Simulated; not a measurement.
# Al2InAs3 and its competing phases

Computed with DFT PBE, scalar-relativistic, plane waves, PAW. All cells share a 420 eV cutoff and Γ-centred k meshes spaced at most about 0.3 Å⁻¹ (about 0.25 or finer for metals, 2π included). No spin polarisation.

Energies over the elements count from the elements' standard structures at the same level, with no fitted energy shifts.

Temperature and zero-point effects are left out. The k mesh leaves some 4 meV/atom of noise in the energy of each metallic cell. The reference form of As is held partly by dispersion forces, which this level lacks.

The competitors are the elements and 2 reference phases of this chemical system (from databases or known types: AlAs, InAs), relaxed at the same level; other known phases may be missing.

The candidate was reached from: Al and In ordered on zinc blende sites.

```cif
data_structure
_symmetry_space_group_name_H-M 'P 1'
_symmetry_Int_Tables_number 1
_cell_length_a 9.3056
_cell_length_b 9.3056
_cell_length_c 9.3056
_cell_angle_alpha 154.230
_cell_angle_beta 154.230
_cell_angle_gamma 36.765
_cell_volume 152.10
loop_
_atom_site_label
_atom_site_type_symbol
_atom_site_fract_x
_atom_site_fract_y
_atom_site_fract_z
_atom_site_occupancy
Al1 Al 0.82934 0.82934 0.00000 1
Al2 Al 0.17067 0.17067 0.00000 1
In1 In 0.50000 0.50000 0.00000 1
As1 As 0.40730 0.90730 0.50000 1
As2 As 0.09270 0.59270 0.50000 1
As3 As 0.75000 0.25000 0.50000 1
```

Question: Is it stable, and against what?

Answer: Not stable. Its formation energy is -0.391 eV/atom. The lowest competing mixture at this composition is this:

```json
{"phase": "AlAs", "space group": "F-43m (No. 216)", "source": "COD", "share of atoms": "0.6667", "ΔE_f (eV/atom)": "-0.487"}
{"phase": "InAs", "space group": "F-43m (No. 216)", "source": "Materials Project", "share of atoms": "0.3333", "ΔE_f (eV/atom)": "-0.244"}
```

The mixture lies at -0.406 eV/atom, and the candidate lies 15 meV/atom above it. The candidate matches no cell in the subsets of the Crystallography Open Database and the Materials Project at hand. Such a margin is small enough for a metastable phase. Whether it is a true minimum wasn't tested by phonons.
